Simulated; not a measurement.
Computed with DFT PBE, scalar-relativistic, plane waves, PAW. All cells share a 420 eV cutoff and Γ-centred k meshes spaced at most about 0.3 Å⁻¹ (about 0.25 or finer for metals, 2π included). Collinear spin in cells that started with moments and kept them past the coarse steps, no spin elsewhere.

All energies are static (0 K, no zero-point motion).

Two relaxed structures of TiRh₃:

A. (no spin) Space group Pm-3m (No. 221), cubic, a = 3.848 Å. Ti is surrounded by 12 Rh at 2.72 Å; Rh is surrounded by 4 Ti at 2.72 Å and 8 Rh at 2.72 Å.

B. (site moments under 0.1 μB) Space group Pm-3n (No. 223), cubic, a = 4.916 Å. Ti has 12 Rh at 2.75 Å; around Rh lie 2 Rh at 2.46 Å, 4 Ti at 2.75 Å and 8 Rh at 3.01 Å.

**Question.** Which would you expect to be lower, and how large is the difference?

**Answer.** A is lower, by 0.37 eV/atom. A has the Cu3Au (L1_2) type, space group Pm-3m (No. 221), 14.2 Å³/atom and no gap on its mesh; B has the A15 type, space group Pm-3n (No. 223), 14.9 Å³/atom and no gap. Counting all near atoms (those within 1.25 times the shortest distance at each site; a plus sign parts nearer from farther groups), A has Ti 12, Rh 12 and B has Ti 12, Rh 2+12. The denser one is the lower, and pressure would at first widen the difference. Both come from invented guesses. The part of the Crystallography Open Database at hand lists TiRh3 in space group No. 221; sharing a group (Pm-3m) doesn't make a cell the listed structure.

Cells relaxed within their symmetry can be saddle points.

Cost: of two of the runs behind this (PBE cell relaxation; inputs of 4 to 8 atoms), the shorter took 46 s of wall time and the longer 6.6 min, on one thread of Intel Xeon at 2.5 GHz (Skylake/Cascade Lake). Launch command: `dft run input.yaml --threads 1 --pin off --max-ram 2560MiB --backend cpu --events-out ev --progress --plain --runs-dir out`. The hosts were shared with other jobs. The program was a development build.
